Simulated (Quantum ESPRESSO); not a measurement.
# InAs (F-43m): phonons by linear response, part 2 of 5

Wanted: phonon bands, density of states and zone-centre response of InAs (F-43m).

Quantum ESPRESSO 7.5; DFT LDA, scalar-relativistic, plane waves, PseudoDojo norm-conserving pseudopotentials.

So far. Step 2 (A probe with smearing): A gap of 0.80 eV opens on this mesh, so the crystal is taken as an insulator; the start stands at -0.43 GPa. Step 4 (Ground state): The cell stands at 0 GPa, close enough for phonons.

The database entry behind the starting cell differs from later determinations by our own check (about 0.4 % short), so it need not match the best structure at ambient conditions.

## (5) Linear response on the mesh

Linear response treats each wavevector in the unit cell, with no supercell; the 2×2×2 mesh fixes the range of the force constants to be had.

ph.in reads:

```
phonons
&inputph
   prefix = 'x'
   outdir = './tmp'
   fildyn = 'x.dyn'
   tr2_ph = 1.0d-18
   epsil = .true.
   ldisp = .true.
   nq1 = 2
   nq2 = 2
   nq3 = 2
/
```

Run with:

```bash
> OMP_NUM_THREADS=1 mpirun -n 4 ph.x -nk 4 -in ph.in > ph.out
```

Numbers of over 12 decimals in the logs are rounded to 6 here.

What it wrote:

```text
[banners, grids, parts of the stress and lines that vanish by symmetry left out]
[banner, memory and clock lines left out]
Program PHONON v.7.5

     ./tmp/x.save/

     IMPORTANT: XC functional enforced from input :
     Exchange-correlation= PW
                           (   1   4   0   0   0   0   0)
     Any further DFT definition will be discarded
     Please, verify this is what you really want

     G-vector sticks info

     Reading collected, re-writing distributed wavefunctions in ./tmp/

     Dynamical matrices for ( 2, 2, 2)  uniform grid of q-points
     (   3 q-points):
       N         xq(1)         xq(2)         xq(3)
       1   0.000000000   0.000000000   0.000000000
       2   0.500000000  -0.500000000   0.500000000
       3   0.000000000  -1.000000000   0.000000000

     Number and degeneracy of irreps per q-point
       N         xq(1)         xq(2)         xq(3)   N irreps
       1   0.000000000   0.000000000   0.000000000       2
        3   3
       2   0.500000000  -0.500000000   0.500000000       4
        1   1   2   2
       3   0.000000000  -1.000000000   0.000000000       4
        1   1   2   2

     Calculation of q =    0.0000000   0.0000000   0.0000000

     phonons

     bravais-lattice index     =            2
     lattice parameter (alat)  =      11.3810  a.u.
     unit-cell volume          =     368.5381 (a.u.)^3
     number of atoms/cell      =            2
     number of atomic types    =            2
     kinetic-energy cut-off    =      88.0000  Ry
     charge density cut-off    =     352.0000  Ry
     convergence threshold     =      1.0E-18
     beta                      =       0.7000
     number of iterations used =            4
     Exchange-correlation= PW
                           (   1   4   0   0   0   0   0)

     celldm(1)=   11.38101  celldm(2)=    0.00000  celldm(3)=    0.00000
     celldm(4)=    0.00000  celldm(5)=    0.00000  celldm(6)=    0.00000

     crystal axes: (cart. coord. in units of alat)
               a(1) = ( -0.5000  0.0000  0.5000 )
               a(2) = (  0.0000  0.5000  0.5000 )
               a(3) = ( -0.5000  0.5000  0.0000 )

     reciprocal axes: (cart. coord. in units 2 pi/alat)
               b(1) = ( -1.0000 -1.0000  1.0000 )
               b(2) = (  1.0000  1.0000  1.0000 )
               b(3) = ( -1.0000  1.0000 -1.0000 )

     Atoms inside the unit cell:

     Cartesian axes

     site n.  atom      mass           positions (alat units)
        1  In    114.8180   tau(    1) = (    0.00000    0.00000    0.00000  )
        2  As     74.9216   tau(    2) = (   -0.25000    0.25000    0.25000  )

     Computing dynamical matrix for
                    q = (   0.0000000   0.0000000   0.0000000 )

     25 Sym.Ops. (with q -> -q+G )

     G cutoff = 1154.9003  (  40857 G-vectors)     FFT grid: ( 50, 50, 50)
     number of k points=    60

     PseudoPot. # 1 for In read from file:
     ./pseudo/In.upf
     Pseudo is Norm-conserving + core correction, Zval = 13.0

     PseudoPot. # 2 for As read from file:
     ./pseudo/As.upf
     Pseudo is Norm-conserving + core correction, Zval = 15.0

     Mode symmetry, T_d (-43m)  point group:

     Electric field:
     Dielectric constant
     Born effective charges in two ways

     Atomic displacements:
     There are    2 irreducible representations

     Representation     1      3 modes -  To be done

     Representation     2      3 modes -  To be done

     Alpha used in Ewald sum =   2.8000

     Electric Fields Calculation

      iter #   1   av.it.:   8.1
      thresh= 1.000E-02 alpha_mix =  0.700 |ddv_scf|^2 =  7.214E-08

      [... iterations left out ...]
      iter #   8   av.it.:  16.5
      thresh= 1.217E-09 alpha_mix =  0.700 |ddv_scf|^2 =  5.639E-19

     End of electric fields calculation

          Dielectric constant in cartesian axis

          (      17.555501698      -0.000000000      -0.000000000 )
          (      -0.000000000      17.555501698       0.000000000 )
          (      -0.000000000      -0.000000000      17.555501698 )

          Effective charges (d Force / dE) in cartesian axis without acoustic sum rule applied (asr)

           atom    1  In    Mean Z*:        2.52442
      Ex  (        2.52442       -0.00000        0.00000 )
      Ey  (       -0.00000        2.52442        0.00000 )
      Ez  (        0.00000        0.00000        2.52442 )
           atom    2  As    Mean Z*:       -2.53335
      Ex  (       -2.53335        0.00000        0.00000 )
      Ey  (        0.00000       -2.53335        0.00000 )
      Ez  (       -0.00000       -0.00000       -2.53335 )

          Effective charges Sum: Mean:       -0.00893
             -0.00893       -0.00000       -0.00000
             -0.00000       -0.00893        0.00000
              0.00000        0.00000       -0.00893

          Effective charges (d Force / dE) in cartesian axis with asr applied:
           atom    1  In    Mean Z*:        2.52889
      E*x (        2.52889       -0.00000       -0.00000 )
      E*y (       -0.00000        2.52889        0.00000 )
      E*z (        0.00000        0.00000        2.52889 )
           atom    2  As    Mean Z*:       -2.52889
      E*x (       -2.52889        0.00000        0.00000 )
      E*y (        0.00000       -2.52889       -0.00000 )
      E*z (       -0.00000       -0.00000       -2.52889 )

     Representation #   1 modes #   1   2   3

     Self-consistent Calculation

      iter #   1   av.it.:  10.2
      thresh= 1.000E-02 alpha_mix =  0.700 |ddv_scf|^2 =  2.958E-06

      [... iterations left out ...]
      iter #   9   av.it.:  15.9
      thresh= 2.718E-10 alpha_mix =  0.700 |ddv_scf|^2 =  1.250E-19

     End of self-consistent calculation

     Convergence has been achieved

     Representation #   2 modes #   4   5   6

     Self-consistent Calculation

      iter #   1   av.it.:   9.1
      thresh= 1.000E-02 alpha_mix =  0.700 |ddv_scf|^2 =  1.327E-06

      [... iterations left out ...]
      iter #   9   av.it.:  16.0
      thresh= 1.633E-10 alpha_mix =  0.700 |ddv_scf|^2 =  1.117E-20

     End of self-consistent calculation

     Convergence has been achieved

     Number of q in the star =    1
     List of q in the star:
          1   0.000000000   0.000000000   0.000000000

          Dielectric constant in cartesian axis

          (      17.555501698      -0.000000000      -0.000000000 )
          (      -0.000000000      17.555501698       0.000000000 )
          (      -0.000000000      -0.000000000      17.555501698 )

          Effective charges (d Force / dE) in cartesian axis without acoustic sum rule applied (asr)

           atom    1  In    Mean Z*:        2.52442
      Ex  (        2.52442       -0.00000        0.00000 )
      Ey  (       -0.00000        2.52442        0.00000 )
      Ez  (        0.00000        0.00000        2.52442 )
           atom    2  As    Mean Z*:       -2.53335
      Ex  (       -2.53335        0.00000        0.00000 )
      Ey  (        0.00000       -2.53335        0.00000 )
      Ez  (       -0.00000       -0.00000       -2.53335 )

          Effective charges Sum: Mean:       -0.00893
             -0.00893       -0.00000       -0.00000
             -0.00000       -0.00893        0.00000
              0.00000        0.00000       -0.00893

          Effective charges (d Force / dE) in cartesian axis with asr applied:
           atom    1  In    Mean Z*:        2.52889
      E*x (        2.52889       -0.00000       -0.00000 )
      E*y (       -0.00000        2.52889        0.00000 )
      E*z (        0.00000        0.00000        2.52889 )
           atom    2  As    Mean Z*:       -2.52889
      E*x (       -2.52889        0.00000        0.00000 )
      E*y (        0.00000       -2.52889       -0.00000 )
      E*z (       -0.00000       -0.00000       -2.52889 )

          Effective charges (d P / du) in cartesian axis

           atom      1In
      Px  (        2.52438        0.00000        0.00000 )
      Py  (        0.00000        2.52438        0.00000 )
      Pz  (       -0.00000        0.00000        2.52438 )
           atom      2As
      Px  (       -2.53329       -0.00000       -0.00000 )
      Py  (       -0.00000       -2.53329        0.00000 )
      Pz  (       -0.00000        0.00000       -2.53329 )

     Diagonalizing the dynamical matrix

     q = (    0.000000000   0.000000000   0.000000000 )

 **************************************************************************
     freq (    1) =      -0.033461 [THz] =      -1.116145 [cm-1]
     freq (    2) =      -0.033461 [THz] =      -1.116145 [cm-1]
     freq (    3) =      -0.033461 [THz] =      -1.116145 [cm-1]
     freq (    4) =       6.467983 [THz] =     215.748677 [cm-1]
     freq (    5) =       6.467983 [THz] =     215.748677 [cm-1]
     freq (    6) =       6.467983 [THz] =     215.748677 [cm-1]
 **************************************************************************

     Mode symmetry, T_d (-43m)  point group:

     freq (   1-   3) =         -1.1  [cm-1]   --> T_2  G_15 P_4   I+R
     freq (   4-   6) =        215.7  [cm-1]   --> T_2  G_15 P_4   I+R

     Calculation of q =    0.5000000  -0.5000000   0.5000000
     [... set-up and bands at k+q left out ...]

     Mode symmetry, C_3v (3m)   point group:

     Atomic displacements:
     There are    4 irreducible representations

     Representation     1      1 modes -  To be done

     Representation     2      1 modes -  To be done

     Representation     3      2 modes -  To be done

     Representation     4      2 modes -  To be done

     Message from routine init_vloc:
     Interpolation table for Vloc re-allocated

     Alpha used in Ewald sum =   2.8000

     Representation #   1 mode #   1

     Self-consistent Calculation

      iter #   1   av.it.:  10.0
      thresh= 1.000E-02 alpha_mix =  0.700 |ddv_scf|^2 =  1.621E-04

      [... iterations left out ...]
      iter #  13   av.it.:  14.7
      thresh= 1.280E-10 alpha_mix =  0.700 |ddv_scf|^2 =  1.877E-19

     End of self-consistent calculation

     Convergence has been achieved

     Representation #   2 mode #   2

     Self-consistent Calculation

[...]
[... iterations left out ...]
[...]
End of self-consistent calculation

     Convergence has been achieved

     Representation #   3 modes #   3   4

     Self-consistent Calculation

[...]
[... iterations left out ...]
[...]
End of self-consistent calculation

     Convergence has been achieved

     Representation #   4 modes #   5   6

     Self-consistent Calculation

[...]
[... iterations left out ...]
[...]
End of self-consistent calculation

     Convergence has been achieved

     Number of q in the star =    4
     List of q in the star:
          1   0.500000000  -0.500000000   0.500000000
          2  -0.500000000   0.500000000   0.500000000
          3   0.500000000   0.500000000  -0.500000000
          4  -0.500000000  -0.500000000  -0.500000000

     Diagonalizing the dynamical matrix

     q = (    0.500000000  -0.500000000   0.500000000 )

 **************************************************************************
     freq (    1) =       1.251222 [THz] =      41.736276 [cm-1]
     freq (    2) =       1.251222 [THz] =      41.736276 [cm-1]
     freq (    3) =       4.531172 [THz] =     151.143642 [cm-1]
     freq (    4) =       6.172786 [THz] =     205.901968 [cm-1]
     freq (    5) =       6.464673 [THz] =     215.638294 [cm-1]
     freq (    6) =       6.464673 [THz] =     215.638294 [cm-1]
 **************************************************************************

     Mode symmetry, C_3v (3m)   point group:

     freq (   1-   2) =         41.7  [cm-1]   --> E    L_3
     freq (   3-   3) =        151.1  [cm-1]   --> A_1  L_1
     freq (   4-   4) =        205.9  [cm-1]   --> A_1  L_1
     freq (   5-   6) =        215.6  [cm-1]   --> E    L_3

     Calculation of q =    0.0000000  -1.0000000   0.0000000
     [... set-up and bands at k+q left out ...]

     Mode symmetry, D_2d (-42m) point group:

     Atomic displacements:
     There are    4 irreducible representations

     Representation     1      1 modes -  To be done

     Representation     2      1 modes -  To be done

     Representation     3      2 modes -  To be done

     Representation     4      2 modes -  To be done

     Alpha used in Ewald sum =   2.8000

     Representation #   1 mode #   1

     Self-consistent Calculation

[...]
[... iterations left out ...]
[...]
End of self-consistent calculation

     Convergence has been achieved

     Representation #   2 mode #   2

     Self-consistent Calculation

[...]
[... iterations left out ...]
[...]
End of self-consistent calculation

     Convergence has been achieved

     Representation #   3 modes #   3   4

     Self-consistent Calculation

      iter #   1   av.it.:  10.7
      thresh= 1.000E-02 alpha_mix =  0.700 |ddv_scf|^2 =  1.054E-05

      [... iterations left out ...]
      iter #   9   av.it.:  15.2
      thresh= 4.587E-10 alpha_mix =  0.700 |ddv_scf|^2 =  2.853E-19

     End of self-consistent calculation

     Convergence has been achieved

     Representation #   4 modes #   5   6

     Self-consistent Calculation

      iter #   1   av.it.:   9.8
      thresh= 1.000E-02 alpha_mix =  0.700 |ddv_scf|^2 =  5.561E-06

      [... iterations left out ...]
      iter #   9   av.it.:  15.3
      thresh= 1.044E-10 alpha_mix =  0.700 |ddv_scf|^2 =  1.528E-19

     End of self-consistent calculation

     Convergence has been achieved

     Number of q in the star =    3
     List of q in the star:
          1   0.000000000  -1.000000000   0.000000000
          2   0.000000000   0.000000000  -1.000000000
          3  -1.000000000   0.000000000   0.000000000

     Diagonalizing the dynamical matrix

     q = (    0.000000000  -1.000000000   0.000000000 )

 **************************************************************************
     freq (    1) =       1.506838 [THz] =      50.262689 [cm-1]
     freq (    2) =       1.506838 [THz] =      50.262689 [cm-1]
     freq (    3) =       5.049290 [THz] =     168.426196 [cm-1]
     freq (    4) =       5.922220 [THz] =     197.543981 [cm-1]
     freq (    5) =       6.477608 [THz] =     216.069756 [cm-1]
     freq (    6) =       6.477608 [THz] =     216.069756 [cm-1]
 **************************************************************************

     Mode symmetry, D_2d (-42m) point group:

     freq (   1-   2) =         50.3  [cm-1]   --> E    X_5  W_3
     freq (   3-   3) =        168.4  [cm-1]   --> B_2  X_3  W_2
     freq (   4-   4) =        197.5  [cm-1]   --> A_1  X_1  W_1
     freq (   5-   6) =        216.1  [cm-1]   --> E    X_5  W_3
```

Wall time 58 min (4 MPI ranks of Intel Xeon Platinum 8375C at 2.90GHz (Ice Lake), shared host); 3.8 h of CPU time.

This step gave:

```yaml
miss_of_the_charge_sum_rule: 0.008930 e
largest_acoustic_frequency_at_the_zone_centre_before_the_sum_rule: -1.12 cm⁻¹
highest_optical_zone_centre_mode_no_lo_to_term: 215.8 cm⁻¹
lowest_optical_zone_centre_mode: 215.8 cm⁻¹
mean_high_frequency_dielectric_constant: 17.56
largest_born_charge_in_size_third_of_the_trace: 2.533 e
lowest_mode_on_the_q_mesh_acoustic_ones_at_the_zone_centre_apart: 41.74 cm⁻¹
```

Frequencies (cm⁻¹) at each irreducible wavevector; negative means imaginary. Frequencies by wavevector:

```tsv
q (fractions)	star	mode 1	mode 2	mode 3	mode 4	mode 5	mode 6
0 0 0	1	-1.12	-1.12	-1.12	215.8	215.8	215.8
0 0 -0.5	4	41.74	41.74	151.1	205.9	215.6	215.6
0 -0.5 -0.5	3	50.26	50.26	168.4	197.5	216.1	216.1
```

Born charge (rows field, columns displacement), before the sum rule (e), principal values of the symmetric part by kind of site:

```tsv
atom	atoms with these values	low	middle	high	mean
In1	1	2.52	2.52	2.52	2.52
As2	1	-2.53	-2.53	-2.53	-2.53
```

In full for As2:

```
-2.53  0.00  0.00
 0.00 -2.53  0.00
 0.00  0.00 -2.53
```

High-frequency dielectric tensor:

```
17.56  0.00  0.00
 0.00 17.56  0.00
 0.00  0.00 17.56
```

The acoustic modes at Γ come out as far as 1.1 cm⁻¹ from zero, where they should vanish, a small numerical error; the Born charges miss their sum rule by 0.0089 e, which is good.

## (6) Fourier transform to real space

The dynamical matrices of the mesh are Fourier-transformed to force constants in real space, after the long-range dipole part is taken out.

q2r.in reads:

```
&input
   fildyn = 'x.dyn'
   zasr = 'simple'
   flfrc = 'x.fc'
/
```

Run with:

```bash
> q2r.x < q2r.in > q2r.out
```

What it wrote:

```text
[banners, grids, parts of the stress and lines that vanish by symmetry left out]
[banner, memory and clock lines left out]
Program Q2R v.7.5

  reading grid info from file x.dyn0

  reading force constants from file x.dyn1
 macroscopic fields = T
  17.55550  -0.00000  -0.00000
  -0.00000  17.55550  -0.00000
[...]
na=            1
[...]
na=            2
[...]
0.00000  -2.53335   0.00000
  -0.00000  -0.00000  -2.53335
  alpha Ewald:    3.280967
  nqs=            1
 q=   0.00000000  0.00000000  0.00000000
  reading force constants from file x.dyn2
  alpha Ewald:    3.280967
  nqs=            4
 q=   0.50000000 -0.50000000  0.50000000
[...]
reading force constants from file x.dyn3
  alpha Ewald:    3.280967
  nqs=            3
[...]
q=   0.00000000  0.00000000 -1.00000000
 q=  -1.00000000  0.00000000  0.00000000

      q-space grid ok, #points =    8

      fft-check success (sum of imaginary terms < 10^-12)
```

Run time: 0.69 s. Hardware: 1 thread.

## (7) Interpolated phonon bands

From the force constants any wavevector is cheap; points of the mesh come back as solved, but for the sum rule and, in polar crystals, the LO-TO term at Γ; the rest is interpolation.

matdyn.in reads:

```
&input
   asr = 'simple'
   flfrc = 'x.fc'
   flfrq = 'x.freq'
   flvec = 'x.modes'
   q_in_band_form = .true.
   q_in_cryst_coord = .true.
/
8
  0.0000000   0.0000000   0.0000000  12  ! GAMMA
 -0.0000000   0.5000000   0.5000000  12  ! X
 -0.0000000   0.6250000   0.3750000   1  ! U
 -0.3750000   0.3750000  -0.0000000  12  ! K
  0.0000000   0.0000000   0.0000000  12  ! GAMMA
 -0.0000000   0.5000000   0.0000000  12  ! L
 -0.2500000   0.5000000   0.2500000  12  ! W
 -0.0000000   0.5000000   0.5000000   1  ! X
```

Run with:

```bash
> matdyn.x -in matdyn.in > matdyn.out
```

What it wrote:

```text
[banner, memory and clock lines left out]
Program MATDYN v.7.5

 mass for atomic type   1 not given; uses mass from file x.fc
 mass for atomic type   2 not given; uses mass from file x.fc
```

It took 0.61 s on 1 thread.

Numbers from this step:

- lowest frequency on the path: 0 cm⁻¹

Matdyn.x, sum rule simple. The phonon branches at the labelled points (cm⁻¹):

```tsv
point	branch 1	branch 2	branch 3	branch 4	branch 5	branch 6
Γ	0	0	0	216	216	232
halfway	38	38	105	216	216	223
X	50	50	168	198	216	216
halfway	50	64	164	195	216	218
U	48	85	152	193	216	222
jump to K	48	85	152	193	216	222
halfway	33	60	104	216	217	219
Γ	0	0	0	216	216	232
halfway	30	30	97	216	216	224
L	42	42	151	206	216	216
halfway	48	78	145	198	216	221
W	64	85	149	190	220	220
halfway	57	68	160	193	218	218
X	50	50	168	198	216	216
```

The phonon branches as a text plot (rows in cm⁻¹):

```
    227 |*******          ***    ************
    217 |********************************************************
    208 |         **          **                *****
    198 |           *****   **                       ***      ***
    188 |                ***                            ******
    179 |
    169 |           ****                                       **
    159 |          *    *                                    **
    150 |         *      ***                     *****  *****
    140 |                   *                   *     **
    130 |        *           *                 *
    121 |       *             *               *
    111 |                      *             *
    101 |      *                *           *
     92 |     *           ****   *
     82 |                *    *            *          *******
     72 |    *          *      *  *                  *       *
     63 |              *        *  *      *              ******
     53 |   *      *******       *       *         **  **     ***
     43 |       ***       *****     *           *******
     34 |  *  **               ** *     *   ****
     24 |   **                   *** **   **
     14 | **                       **   **
      5 |**                          ***
         Γ           X  U|K            Γ         L        W     X
```

All branches are real along the path.

## (8) Density of states

Sums over the zone need many more wavevectors than were solved, so the interpolation is sampled on a dense mesh.

matdyn.in reads:

```
&input
   asr = 'simple'
   flfrc = 'x.fc'
   dos = .true.
   fldos = 'x.dos'
   nk1 = 13
   nk2 = 13
   nk3 = 13
   deltaE = 0.3
/
```

Run with:

```bash
> matdyn.x -in matdyn.in > matdyn.out
```

What it wrote:

```text
[banner, memory and clock lines left out]
Program MATDYN v.7.5

 mass for atomic type   1 not given; uses mass from file x.fc
 mass for atomic type   2 not given; uses mass from file x.fc
```

Elapsed: 4.9 s, on 1 thread.

Read from the output:

| Quantity | Value |
| --- | --- |
| share of modes beyond 3i cm⁻¹ on the dense interpolated mesh | 0 |
| zero-point energy per atom | 28.71 meV |
| heat capacity at 300 K | 23.62 J/(mol atoms K) |
| vibrational entropy at 300 K | 37.45 J/(mol atoms K) |

At 300 K the heat capacity has reached 95 % of the Dulong-Petit value.

(Part 2 of 5 ends here.)

[Host names and launcher messages were left out of these logs when they were recorded.]

[Logs are printed without paths, hosts, clocks, repeated set-up lines and the standing remarks that a program may print on its own settings, such as how far it seeks lower states.]

[Hosts, paths, dates, database ids (printed as entryN), source tags and the programs' standing remarks are cut or masked in the printed files.]
